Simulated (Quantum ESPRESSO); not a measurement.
Set up this calculation in Quantum ESPRESSO 7.5, as the native input.

```yaml
Task: single point
Functional: PBE
Potentials_or_basis: JTH 2.0 PBE
Cutoff: 490 eV
Density_cutoff: 2939 eV
k_mesh: 4 × 4 × 4
Occupations: gaussian, width 0.05 eV
Spin: collinear spin, ferromagnetic start
Starting_moments: "[3.0, 0.0, 0.0] μB"
Hubbard_terms: Re d U = 2 eV
Hubbard_projectors: ortho-atomic
Double: 4
Magnetic_state_asked_for: free
Moments_locked: none
Start_of_the_occupations: random6
Formal_shell_electrons: 1 d3
Mixing_beta: 0.3
Iterations_with_occupations_held: 8
Nosym: yes
SCF_threshold: 7.5e-07 Ry
Most_SCF_iterations: 100
Mixing_ndim: 12
```

Crystal: ReSe2.

```
Re Se
1.0
     0.00000    3.12777    3.12777
     3.12777    0.00000    3.12777
     3.12777    3.12777    0.00000
Re Se
1 2
Direct
  0.00000 0.00000 0.00000
  0.25000 0.25000 0.25000
  0.75000 0.75000 0.75000
```

The cell comes from a database or a generator and needn't be the stable form of this composition.

The input as run:

pw.in

```
&CONTROL
  calculation = 'scf'
  prefix = 'pwscf'
  outdir = './tmp'
  pseudo_dir = './pseudo'
  tprnfor = .true.
  disk_io = 'nowf'
/
&SYSTEM
  ibrav = 0
  nat = 3
  ntyp = 2
  ecutwfc = 36
  ecutrho = 216
  nbnd = 24
  occupations = 'smearing'
  smearing = 'gaussian'
  degauss = 0.00367493
  nspin = 2
  starting_magnetization(1) = 0.2
  starting_magnetization(2) = 0
  nosym = .true.
/
&ELECTRONS
  conv_thr = 7.5d-07
  electron_maxstep = 100
  mixing_beta = 0.3
  mixing_ndim = 12
  startingpot = 'file'
  mixing_fixed_ns = 8
/
ATOMIC_SPECIES
Re   186.2070 Re.GGA_PBE-JTH.UPF
Se    78.9710 Se.GGA_PBE-JTH.UPF
CELL_PARAMETERS angstrom
   0.0000000000    3.1277732800    3.1277732800
   3.1277732800    0.0000000000    3.1277732800
   3.1277732800    3.1277732800    0.0000000000
ATOMIC_POSITIONS crystal
Re     0.0000000000    0.0000000000    0.0000000000
Se     0.2500000000    0.2500000000    0.2500000000
Se     0.7500000000    0.7500000000    0.7500000000
K_POINTS automatic
4 4 4 0 0 0
HUBBARD {ortho-atomic}
U Re-5d 2.0
```

start.in

```
&CONTROL
  calculation = 'scf'
  prefix = 'pwscf'
  outdir = './tmp'
  pseudo_dir = './pseudo'
  disk_io = 'nowf'
/
&SYSTEM
  ibrav = 0
  nat = 3
  ntyp = 2
  ecutwfc = 36
  ecutrho = 216
  nbnd = 24
  occupations = 'smearing'
  smearing = 'gaussian'
  degauss = 0.00367493
  nspin = 2
  starting_magnetization(1) = 0.2
  starting_magnetization(2) = 0
  nosym = .true.
/
&ELECTRONS
  conv_thr = 7.5d-07
  electron_maxstep = 1
  mixing_beta = 0.3
  mixing_ndim = 12
  scf_must_converge = .false.
/
ATOMIC_SPECIES
Re   186.2070 Re.GGA_PBE-JTH.UPF
Se    78.9710 Se.GGA_PBE-JTH.UPF
CELL_PARAMETERS angstrom
   0.0000000000    3.1277732800    3.1277732800
   3.1277732800    0.0000000000    3.1277732800
   3.1277732800    3.1277732800    0.0000000000
ATOMIC_POSITIONS crystal
Re     0.0000000000    0.0000000000    0.0000000000
Se     0.2500000000    0.2500000000    0.2500000000
Se     0.7500000000    0.7500000000    0.7500000000
K_POINTS automatic
4 4 4 0 0 0
HUBBARD {ortho-atomic}
U Re-5d 2.0
```

occup.txt

```
 0.3496  0.0260  0.3618 -0.1824 -0.2501
 0.0260  0.5160  0.0771 -0.3468  0.3505
 0.3618  0.0771  0.7814  0.1686  0.0746
-0.1824 -0.3468  0.1686  0.6893  0.1795
-0.2501  0.3505  0.0746  0.1795  0.6638
 0.0000  0.0000  0.0000  0.0000  0.0000
 0.0000  0.0000  0.0000  0.0000  0.0000
 0.0000  0.0000  0.0000  0.0000  0.0000
 0.0000  0.0000  0.0000  0.0000  0.0000
 0.0000  0.0000  0.0000  0.0000  0.0000
 0.0000  0.0000  0.0000  0.0000  0.0000
 0.0000  0.0000  0.0000  0.0000  0.0000
 0.0000  0.0000  0.0000  0.0000  0.0000
 0.0000  0.0000  0.0000  0.0000  0.0000
 0.0000  0.0000  0.0000  0.0000  0.0000
 0.0000  0.0000  0.0000  0.0000  0.0000
 0.0000  0.0000  0.0000  0.0000  0.0000
 0.0000  0.0000  0.0000  0.0000  0.0000
 0.0000  0.0000  0.0000  0.0000  0.0000
 0.0000  0.0000  0.0000  0.0000  0.0000
 0.0000  0.0000  0.0000  0.0000  0.0000
 0.0000  0.0000  0.0000  0.0000  0.0000
 0.0000  0.0000  0.0000  0.0000  0.0000
 0.0000  0.0000  0.0000  0.0000  0.0000
 0.0000  0.0000  0.0000  0.0000  0.0000
 0.0000  0.0000  0.0000  0.0000  0.0000
 0.0000  0.0000  0.0000  0.0000  0.0000
 0.0000  0.0000  0.0000  0.0000  0.0000
 0.0000  0.0000  0.0000  0.0000  0.0000
 0.0000  0.0000  0.0000  0.0000  0.0000
```

Potentials or basis: JTH 2.0 PBE.

Run with:

```sh
$ OMP_NUM_THREADS=1 pw.x -in start.in > start.out
$ cp occup.txt tmp/pwscf.save/occup.txt
$ OMP_NUM_THREADS=1 pw.x -in pw.in > pw.out
```

Results of the run:

| Quantity | Value |
| --- | --- |
| Band gap on the k mesh | none (metal or under the smearing width) |
| Net moment | 0.72 μB per cell |
| Absolute moment | 0.84 μB per cell |
| Site moments | Re +0.58; Se -0.02 μB |
| Valence electrons inside the program's atomic spheres | Re 12.33; Se 4.24 |

Caveat: the k mesh is coarse (spacing up to 0.43 Å⁻¹), so the values aren't converged.

It took 3.7 min on 1 thread of Arm Neoverse V1 (shared host), peak memory 0.17 GiB.
